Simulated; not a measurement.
Mo3S4 under strain: Electrostatic potentials at the S nuclei

Cell: an entry of the Crystallography Open Database (COD), relaxed with PBE at fixed cell and then changed (z stretched by 3 %, ions relaxed).

```
CELL_PARAMETERS angstrom
4.60000 2.65581 3.73547
-4.60000 2.65581 3.73547
0.00000 -5.31162 3.73547
ATOMIC_POSITIONS crystal
Mo 0.21430 0.40583 0.55433
Mo 0.55433 0.21430 0.40583
Mo 0.40583 0.55433 0.21430
Mo 0.78570 0.59417 0.44567
Mo 0.44567 0.78570 0.59417
Mo 0.59417 0.44567 0.78570
S 0.22726 0.22726 0.22726
S 0.77274 0.77274 0.77274
S 0.39241 0.12992 0.73533
S 0.73533 0.39241 0.12992
S 0.12992 0.73533 0.39241
S 0.60759 0.87008 0.26467
S 0.26467 0.60759 0.87008
S 0.87008 0.26467 0.60759
```

Atom numbers follow the list; atoms alike are taken as one site, whose name carries the number of the first.

Method: Kohn–Sham DFT, PBE, plane waves and PAW, scalar-relativistic, 420 eV cutoff, Γ-centred 6×6×6 k-points, Fermi–Dirac smearing 0.05 eV.

The potential at a nucleus is that of all electrons and the other nuclei. A higher potential binds the core electrons more strongly, so differences between sites of one element are the initial-state part of core-level shifts.

Question: Rank the S sites by the potential at the nucleus, lowest first, and give each against the lowest.
A. atom 7: 3 Mo at 2.42 Å
B. atom 9: 4 Mo at 2.44–2.45 Å

Answer: A (0.00 V), B (0.76 V).

Cost: the run behind this (14 atoms in its input) took 68 s of wall time on 4 threads of Intel Xeon Platinum 8259CL (Skylake/Cascade Lake), with a peak memory of 1.3 GiB. The command was `dft run input.yaml --threads 4 --pin off --max-ram 8192MiB --backend cpu --events-out ev --progress --plain --runs-dir out`. The host was shared, and the program was a development build.
